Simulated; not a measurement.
Method: DFT PBE, scalar-relativistic, plane waves, PAW. Settings: cutoff 420 eV, Γ-centred meshes spaced at most about 0.3 Å⁻¹, and about 0.25 Å⁻¹ or finer for metals (2π included), Gaussian smearing. No spin polarisation.

All energies are static (0 K, no zero-point motion).

Two forms of Si2Ge2P were relaxed alike.

A.

```
CELL_PARAMETERS angstrom
1.78946 1.03314 7.79040
-1.78946 1.03314 7.79040
0.00000 -2.06629 7.79040
ATOMIC_POSITIONS crystal
Si 0.39355 0.39355 0.39355
Si 0.60645 0.60645 0.60645
Ge 0.20334 0.20334 0.20334
Ge 0.79666 0.79666 0.79666
P 0.00000 0.00000 0.00000
```

B.

```
CELL_PARAMETERS angstrom
2.99360 -4.17150 0.00000
2.99360 4.17150 0.00000
-0.20780 0.00000 3.82180
ATOMIC_POSITIONS crystal
Si 0.37864 0.37864 0.72960
Si 0.62136 0.62136 0.27040
Ge 0.21874 0.78126 0.00000
Ge 0.78126 0.21874 0.00000
P 0.00000 0.00000 0.50000
```

Task: Which is lower in energy, and by how much?

Result: A is lower, by 149 meV/atom. A has space group R-3m (No. 166), 17.3 Å³/atom and no gap on its mesh; B has space group C2/m (No. 12), 19.1 Å³/atom and no gap. B holds Si–Si chains (shortest 2.34 Å); in A the shortest Si–Si distance is 3.49 Å. The denser one is the lower, and pressure would at first widen the difference. Even the lower one lies +0.23 eV/atom against the reference forms of the elements (uncorrected), so neither is stable at this level. In A, Si is surrounded by 3 P at 2.50 Å and 3 Ge at 2.63 Å; around Ge lie 3 Si at 2.63 Å and 3 Ge at 2.68 Å; P is surrounded by 6 Si at 2.50 Å. In B, Si has 2 Si at 2.34–2.46 Å, 1 P at 2.39 Å, 2 Ge at 2.65 Å and 2 Ge at 3.13 Å; Ge is surrounded by 2 P at 2.64 Å, 2 Si at 2.65 Å, 2 Ge at 3.04 Å and 2 Si at 3.13 Å; around P lie 2 Si at 2.39 Å and 4 Ge at 2.64 Å. Both come from invented guesses. Shaken at random and relaxed again, B falls into a cell with space group C2/m (No. 12), 104 meV/atom lower, so it is a saddle point or a shallow minimum.

Cells without such a test can be saddle points.
